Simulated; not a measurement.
Formation energy of GdB₂ in the AlB2-type structure

Level of theory: DFT, r²SCAN, scalar-relativistic, collinear spin; plane waves to 500 eV with PAW datasets, 12×12×8 k-mesh, Gaussian smearing of 0.05 eV. The datasets are the program's generated set soft_2.

The compound is reported in the structure type of the start.

Symmetry: P6/mmm, No. 191, hexagonal system. The conventional cell has a = 3.292 Å, b = 3.292 Å, c = 3.977 Å, α = 90.00°, β = 90.00°, γ = 120.00°. Around Gd (site symmetry 6/mmm) lie 12 B at 2.75 Å. B (site symmetry -6m2) has 3 B at 1.90 Å as nearest neighbours. (Shells end 15 % past the nearest neighbour.)

The elements were computed in their standard states with the same datasets, cutoff and functional. The compound's run is ferromagnetic, with site spin moments Gd 7.11 μB. Absolute energies hang on the potentials; compare differences alone.

Energy of the relaxed cell (3 atoms, smearing extrapolated to zero): -9660.900 eV. Elements, in eV/atom: Gd -9346.238, B -156.554.

**Question.** What is the formation energy?

**Answer.** [-9660.900 − (1 × -9346.238 + 2 × -156.554)] / 3 = -0.52 eV/atom, or -50 kJ per mole of atoms.

The value is for 0 K, without zero-point energy. A negative value shows stability against the elements alone, not against other compounds or structures.

Without a U the 4f levels of Gd lie too near the Fermi level, so their share of the states there, and what hangs on it, is overstated. These numbers lack spin–orbit coupling. The run wasn't fully tested for a lower electronic state. Site moments are of spin, integrated over atomic spheres.

The run behind this (3 atoms in its input, 2 SCF iterations) took 41 s (wall time) on 2 threads of Intel Xeon Platinum 8175M (Skylake/Cascade Lake), with a peak memory of 0.67 GiB. Launch command: `dft run input.yaml --threads 2 --pin off --max-ram 3072MiB --backend cpu --events-out ev --progress --plain --runs-dir out`. The host was shared, so the time is rough. The program was a development build.
